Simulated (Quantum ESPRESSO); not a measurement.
A calculation with Quantum ESPRESSO 7.5 of Si2W (ASE script, structure from a CIF):

Contents of run.py:

```python
import numpy as np
from ase.calculators.espresso import Espresso, EspressoProfile
import spglib
from ase import Atoms
from ase.io import read

atoms = read('Si2W.cif')
cell, pos, num = spglib.standardize_cell((atoms.cell[:], atoms.get_scaled_positions(), atoms.numbers), to_primitive=True, symprec=1e-4)
atoms = Atoms(numbers=num, cell=cell, scaled_positions=pos, pbc=True)

input_data = {
    'control': {'calculation': 'scf', 'prefix': 'pwscf', 'outdir': './tmp', 'tprnfor': True, 'tstress': True, 'disk_io': 'nowf'},
    'system': {'ecutwfc': 55.0, 'ecutrho': 440.0, 'nbnd': 18, 'occupations': 'smearing', 'smearing': 'fd', 'degauss': 0.00367493},
    'electrons': {'conv_thr': 6e-10, 'electron_maxstep': 120, 'mixing_beta': 0.5},
}
pseudopotentials = {'Si': 'Si.pbe-n-rrkjus_psl.1.0.0.UPF', 'W': 'W_pbe_v1.2.uspp.F.UPF'}
profile = EspressoProfile(command='pw.x', pseudo_dir='pseudo')
dft = Espresso(profile=profile, input_data=input_data, pseudopotentials=pseudopotentials, kpts=(8, 8, 8), koffset=(0, 0, 0))
atoms.calc = dft

print(f'energy {atoms.get_potential_energy():.8f} eV')
print('forces (eV/A)')
print(np.round(atoms.get_forces(), 6))
print('stress (eV/A^3, Voigt)')
print(np.round(atoms.get_stress(), 8))
print(f'Fermi level {dft.get_fermi_level():.4f} eV')
```

The input Si2W.cif:

```cif
data_Si2W
_cell_length_a 5.74839616
_cell_length_b 5.74839616
_cell_length_c 5.74839616
_cell_angle_alpha 90.00000000
_cell_angle_beta 90.00000000
_cell_angle_gamma 90.00000000
_space_group_name_H-M_alt 'Fm-3m'
_space_group_name_Hall '-F 4 2 3'
_space_group_IT_number 225
loop_
_space_group_symop_operation_xyz
'x,y,z'
'-x,-y,-z'
'-y,x,z'
'y,-x,-z'
'-x,-y,z'
'x,y,-z'
'y,-x,z'
'-y,x,-z'
'x,-y,-z'
'-x,y,z'
'-y,-x,-z'
'y,x,z'
'-x,y,-z'
'x,-y,z'
'y,x,-z'
'-y,-x,z'
'z,x,y'
'-z,-x,-y'
'z,-y,x'
'-z,y,-x'
'z,-x,-y'
'-z,x,y'
'z,y,-x'
'-z,-y,x'
'-z,x,-y'
'z,-x,y'
'-z,-y,-x'
'z,y,x'
'-z,-x,y'
'z,x,-y'
'-z,y,x'
'z,-y,-x'
'y,z,x'
'-y,-z,-x'
'x,z,-y'
'-x,-z,y'
'-y,z,-x'
'y,-z,x'
'-x,z,y'
'x,-z,-y'
'-y,-z,x'
'y,z,-x'
'-x,-z,-y'
'x,z,y'
'y,-z,-x'
'-y,z,x'
'x,-z,y'
'-x,z,-y'
'x,y+1/2,z+1/2'
'-x,-y+1/2,-z+1/2'
'-y,x+1/2,z+1/2'
'y,-x+1/2,-z+1/2'
'-x,-y+1/2,z+1/2'
'x,y+1/2,-z+1/2'
'y,-x+1/2,z+1/2'
'-y,x+1/2,-z+1/2'
'x,-y+1/2,-z+1/2'
'-x,y+1/2,z+1/2'
'-y,-x+1/2,-z+1/2'
[... 41 lines left out ...]
'-x+1/2,-y,z+1/2'
'x+1/2,y,-z+1/2'
'y+1/2,-x,z+1/2'
'-y+1/2,x,-z+1/2'
'x+1/2,-y,-z+1/2'
'-x+1/2,y,z+1/2'
'-y+1/2,-x,-z+1/2'
'y+1/2,x,z+1/2'
'-x+1/2,y,-z+1/2'
'x+1/2,-y,z+1/2'
'y+1/2,x,-z+1/2'
'-y+1/2,-x,z+1/2'
'z+1/2,x,y+1/2'
'-z+1/2,-x,-y+1/2'
'z+1/2,-y,x+1/2'
'-z+1/2,y,-x+1/2'
'z+1/2,-x,-y+1/2'
'-z+1/2,x,y+1/2'
'z+1/2,y,-x+1/2'
'-z+1/2,-y,x+1/2'
'-z+1/2,x,-y+1/2'
'z+1/2,-x,y+1/2'
'-z+1/2,-y,-x+1/2'
'z+1/2,y,x+1/2'
'-z+1/2,-x,y+1/2'
'z+1/2,x,-y+1/2'
'-z+1/2,y,x+1/2'
'z+1/2,-y,-x+1/2'
'y+1/2,z,x+1/2'
'-y+1/2,-z,-x+1/2'
'x+1/2,z,-y+1/2'
'-x+1/2,-z,y+1/2'
'-y+1/2,z,-x+1/2'
'y+1/2,-z,x+1/2'
'-x+1/2,z,y+1/2'
'x+1/2,-z,-y+1/2'
'-y+1/2,-z,x+1/2'
'y+1/2,z,-x+1/2'
'-x+1/2,-z,-y+1/2'
'x+1/2,z,y+1/2'
'y+1/2,-z,-x+1/2'
'-y+1/2,z,x+1/2'
'x+1/2,-z,y+1/2'
'-x+1/2,z,-y+1/2'
'x+1/2,y+1/2,z'
'-x+1/2,-y+1/2,-z'
'-y+1/2,x+1/2,z'
'y+1/2,-x+1/2,-z'
'-x+1/2,-y+1/2,z'
'x+1/2,y+1/2,-z'
'y+1/2,-x+1/2,z'
'-y+1/2,x+1/2,-z'
'x+1/2,-y+1/2,-z'
'-x+1/2,y+1/2,z'
'-y+1/2,-x+1/2,-z'
'y+1/2,x+1/2,z'
'-x+1/2,y+1/2,-z'
'x+1/2,-y+1/2,z'
'y+1/2,x+1/2,-z'
'-y+1/2,-x+1/2,z'
'z+1/2,x+1/2,y'
'-z+1/2,-x+1/2,-y'
'z+1/2,-y+1/2,x'
'-z+1/2,y+1/2,-x'
'z+1/2,-x+1/2,-y'
'-z+1/2,x+1/2,y'
'z+1/2,y+1/2,-x'
'-z+1/2,-y+1/2,x'
'-z+1/2,x+1/2,-y'
'z+1/2,-x+1/2,y'
'-z+1/2,-y+1/2,-x'
'z+1/2,y+1/2,x'
'-z+1/2,-x+1/2,y'
'z+1/2,x+1/2,-y'
'-z+1/2,y+1/2,x'
'z+1/2,-y+1/2,-x'
'y+1/2,z+1/2,x'
'-y+1/2,-z+1/2,-x'
'x+1/2,z+1/2,-y'
'-x+1/2,-z+1/2,y'
'-y+1/2,z+1/2,-x'
'y+1/2,-z+1/2,x'
'-x+1/2,z+1/2,y'
'x+1/2,-z+1/2,-y'
'-y+1/2,-z+1/2,x'
'y+1/2,z+1/2,-x'
'-x+1/2,-z+1/2,-y'
'x+1/2,z+1/2,y'
'y+1/2,-z+1/2,-x'
'-y+1/2,z+1/2,x'
'x+1/2,-z+1/2,y'
'-x+1/2,z+1/2,-y'
loop_
_atom_site_label
_atom_site_type_symbol
_atom_site_symmetry_multiplicity
_atom_site_Wyckoff_symbol
_atom_site_fract_x
_atom_site_fract_y
_atom_site_fract_z
_atom_site_occupancy
Si1 Si 8 c 0.2500000000 0.7500000000 0.7500000000 1
W1 W 4 a 0.0000000000 0.0000000000 0.0000000000 1
```

Potentials or basis: SSSP 1.3 efficiency PBE.

Launch:

```bash
$ OMP_NUM_THREADS=1 python run.py
```

The cell was built by a generator and needn't be a form met in nature.

**Question.** Write the same calculation in another form: native input, structure typed inline.

**Answer.** As run:

pw.in

```
&CONTROL
  calculation = 'scf'
  prefix = 'pwscf'
  outdir = './tmp'
  pseudo_dir = './pseudo'
  tprnfor = .true.
  tstress = .true.
  disk_io = 'nowf'
/
&SYSTEM
  ibrav = 0
  nat = 3
  ntyp = 2
  ecutwfc = 55
  ecutrho = 440
  nbnd = 18
  occupations = 'smearing'
  smearing = 'fd'
  degauss = 0.00367493
/
&ELECTRONS
  conv_thr = 6d-10
  electron_maxstep = 120
  mixing_beta = 0.5
/
ATOMIC_SPECIES
Si    28.0850 Si.pbe-n-rrkjus_psl.1.0.0.UPF
W    183.8400 W_pbe_v1.2.uspp.F.UPF
CELL_PARAMETERS angstrom
   0.0000000000    2.8741980800    2.8741980800
   2.8741980800    0.0000000000    2.8741980800
   2.8741980800    2.8741980800    0.0000000000
ATOMIC_POSITIONS crystal
Si     0.2500000000    0.2500000000    0.2500000000
Si     0.7500000000    0.7500000000    0.7500000000
W      0.0000000000    0.0000000000    0.0000000000
K_POINTS automatic
8 8 8 0 0 0
```

Potentials or basis: SSSP 1.3 efficiency PBE.

Command:

```bash
$ OMP_NUM_THREADS=1 pw.x -in pw.in > pw.out
```

Both were run:

|  | ASE script, structure from a CIF | native input, structure typed inline |
| --- | --- | --- |
| Pressure | 11.7 GPa | 11.7 GPa |
| Band gap on the k mesh | none (metal or under the smearing width) | none (metal or under the smearing width) |

Keys that steer only the numerical path or the files written may differ.

Cost: of two timed runs behind this (PBE single point; inputs of 3 atoms), the shorter took 28 s of wall time and the longer 29 s, on one thread of Intel Xeon 6975P-C (Granite Rapids). The hosts were shared with other jobs, which can slow a run.
